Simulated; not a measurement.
# SiNi (CsCl type): a single-point run

Aim: a sound single-point run of SiNi (CsCl type). The structure is shown as the input types it.

Method: DFT, PBE, PAW with the program's default frozen-core files, scalar-relativistic.

### 1 Starting point

Symmetry: Pm-3m, No. 221, cubic system. Conventional cell: a = 2.781 Å, b = 2.781 Å, c = 2.781 Å, α = 90.00°, β = 90.00°, γ = 90.00°. Around Ni (site symmetry m-3m) lie 8 Si at 2.41 Å. Si (site symmetry m-3m) has 8 Ni at 2.41 Å as nearest neighbours.

Structure file:

```
CELL_PARAMETERS angstrom
2.78078 0.00000 0.00000
0.00000 2.78078 0.00000
0.00000 0.00000 2.78078
ATOMIC_POSITIONS crystal
Ni 0.00000 0.00000 0.00000
Si 0.50000 0.50000 0.50000
```

### 2 Input and run

The input, input.yaml:

```yaml
crystal:
  lattice:
    - [2.7807780586, 0.0, 0.0]
    - [0.0, 2.7807780586, 0.0]
    - [0.0, 0.0, 2.7807780586]
  atoms:
    - { symbol: Ni, position: [0.0, 0.0, 0.0] }
    - { symbol: Si, position: [0.5, 0.5, 0.5] }
kpoints:
  mp_grid: { grid: [15, 15, 15] }
scf:
  occupations: { method: fermi_dirac, width: 0.1 }
  max_iter: 60
hamiltonian:
  xc: pbe
  pseudopotentials: { kind: paw }
output:
  forces: true
  stress: true
  eigenvalues: true
  populations: true
basis:
  ecutwfc: 30
```

Run with:

```sh
$ dft run input.yaml --threads 1 --pin off --max-ram 2048MiB --backend cpu --events-out ev --progress --plain --runs-dir out
```

What happens when this is run?

Nothing was computed: the input was turned down at the start. Its message: «inconsistent input (basis.ecutwfc, kpoints): the smallest per-k basis holds n_pw = 6 plane waves (k-point 26, counted from 0 among those solved) but the deck needs at least 12 band(s) per channel ...»

The suspect setting: basis.ecutwfc is 30. The basis cutoff is far too low: the plane waves can't represent the orbitals near the cores. At this value the smallest basis holds 6 plane waves, fewer than the 12 bands to be solved.

What to do: delete basis.ecutwfc (the default then holds).
